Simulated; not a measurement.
**Competing defect configurations in rocksalt AgBr, charge 0**

Calculated with an electronic-structure code (density functional theory, PAW, plane waves); no spin–orbit coupling unless a column names it. Supercell Br32Ag30B2, charge 0, a = 11.350 Å, b = 11.350 Å, c = 11.350 Å, α = 90.00°, β = 90.00°, γ = 90.00°, the single k point (¼, ¼, ¼) without its symmetry partners. All starts hold the same atoms, so total energies compare directly. Each was relaxed with PBEsol in a fixed cell; other functionals are single points on PBEsol atoms.

Starts (places in fractions of the cell):
- start 1: B started on a Ag site and B started on a Ag site, 5.67 Å apart on the ideal sites at (0.500, 0.500, 0.500; 0.000, 0.500, 0.500)
- start 2: B started on a Ag site and B started on a Ag site, 9.83 Å apart on the ideal sites at (0.500, 0.500, 0.500; 0.000, 0.000, 0.000)
- start 3: B started on a Ag site and B started on a Ag site, 4.01 Å apart on the ideal sites at (0.500, 0.500, 0.500; 0.250, 0.250, 0.500)
- start 4: B started on a Ag site and B started on a Ag site, 6.95 Å apart on the ideal sites at (0.500, 0.500, 0.500; 0.250, 0.250, 0.000)

Problem. Which start is likely to end lowest, and by about how much?

Solution. PBEsol: start 1, by 0.07 eV over the next; HSE06: start 1, by 0.20 eV over the next.

| start | PBEsol energy above the lowest (eV) | HSE06 energy above the lowest (eV) | moment (μB; PBEsol, HSE06) | nearest atoms at the end (Å) |
| --- | --- | --- | --- | --- |
| start 1 | 0.00 | 0.00 | 0 (no spin) | Br 2.24, Br 2.54, Br 2.58, Br 3.14 |
| start 2 | 0.19 | 0.29 | 0 (no spin) | Br 2.49, Br 2.49, Br 2.51, Br 3.14 |
| start 3 | 0.07 | 0.20 | 0 (no spin) | Br 2.31, Br 2.43, Br 2.59, Br 3.16 |
| start 4 | 0.14 | 0.27 | 0 (no spin) | Br 2.46, Br 2.48, Br 2.48, Br 3.18 |

The functionals agree on the lowest. By HSE06 the Boltzmann weight of the second against the lowest is about 0.09 at 1000 K, before site counts and vibrations. In start 1 the two lie half a cell apart, so each meets a partner on both sides. By HSE06, against the pair started farthest apart (start 2), the nearest (start 3) lies 0.08 eV lower, and the lowest (start 1) binds by 0.29 eV; the far pair isn't yet free of its partner and images. Two or more spare electrons ran without spin, so states with unpaired spins weren't tried; where they sit decides much of these differences.

Nearest atoms count from the first placed atom, else from the first vacant site. Each end is a point of small forces, not tested as a minimum, and a lower structure may exist that no start reached.

Wall time of the runs with 64 atoms in the input: PBEsol relaxation (4 runs), 15 to 17 s each; HSE06 single point (4 runs), 54 to 61 s each. They ran on one NVIDIA GB300 GPU, with 8 threads of Arm Neoverse V2. Launch command: `dft run in.yaml --threads 8 --pin off --max-ram 118750MiB --runs-dir r --events-out ev --progress --plain --backend cuda --devices 0,`. This isn't a like-for-like benchmark. The hosts were shared with other jobs. The program was a development build.
